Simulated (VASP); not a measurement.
# VASP inputs for K$_{2}$Te (antifluorite)

INCAR

```
ISMEAR = -1
LREAL = .FALSE.
NSW = 0
LASPH = .TRUE.
LWAVE = .FALSE.
IBRION = -1
NBANDS = 19
PREC = Accurate
LCHARG = .FALSE.
ENCUT = 520
ISIF = 2
EDIFF = 1E-7
GGA = PE
NELM = 120
SIGMA = 0.02
```

KPOINTS

```
KPOINTS created by Atomic Simulation Environment
0
Gamma
6 6 6
0 0 0
```

KPOINTS_OPT

```
special points
6
Reciprocal
0.0000000000 0.0000000000 0.0000000000 1
0.5000000000 0.0000000000 0.5000000000 1
0.5000000000 0.2500000000 0.7500000000 1
0.3750000000 0.3750000000 0.7500000000 1
0.5000000000 0.5000000000 0.5000000000 1
0.6250000000 0.2500000000 0.6250000000 1
```

POSCAR

```
Te K
 1.0000000000000000
    -0.0000000000000000    4.0908734095071928    4.0908734095071928
     4.0908734095071928   -0.0000000000000000    4.0908734095071928
     4.0908734095071928    4.0908734095071928   -0.0000000000000000
 Te  K
   1   2
Cartesian
  0.0000000000000000  0.0000000000000000 -0.0000000000000000
  2.0454367047535964  2.0454367047535964  2.0454367047535964
  6.1363101142607892  6.1363101142607892  6.1363101142607892
```

VASP ran with the recommended PBE PAW datasets (24 valence electrons in the cell).

Q: Estimate the main results of this run.

A: gap between bands v and c 2.18 eV; least direct gap 2.23 eV; pressure 0.3 GPa.

Band v is the last that the valence electrons fill when counted band by band, and c is the next. Levels in eV from the top of v:

| point | v−1 | v | c | c+1 |
| --- | --- | --- | --- | --- |
| Γ | -0.05 | -0.05 | 2.18 | 4.98 |
| X | -0.03 | -0.03 | 3.14 | 4.30 |
| W | -0.43 | -0.05 | 3.45 | 5.04 |
| K | -0.28 | -0.01 | 3.43 | 4.59 |
| L | 0.00 | 0.00 | 3.96 | 4.65 |

Time and hardware: the PBE single point behind this (3 atoms in its input) needed 98 s of wall time on one MPI rank of Intel Xeon Platinum 8488C. The command was `mpirun -np 1 vasp_std`. The host was shared with other jobs.
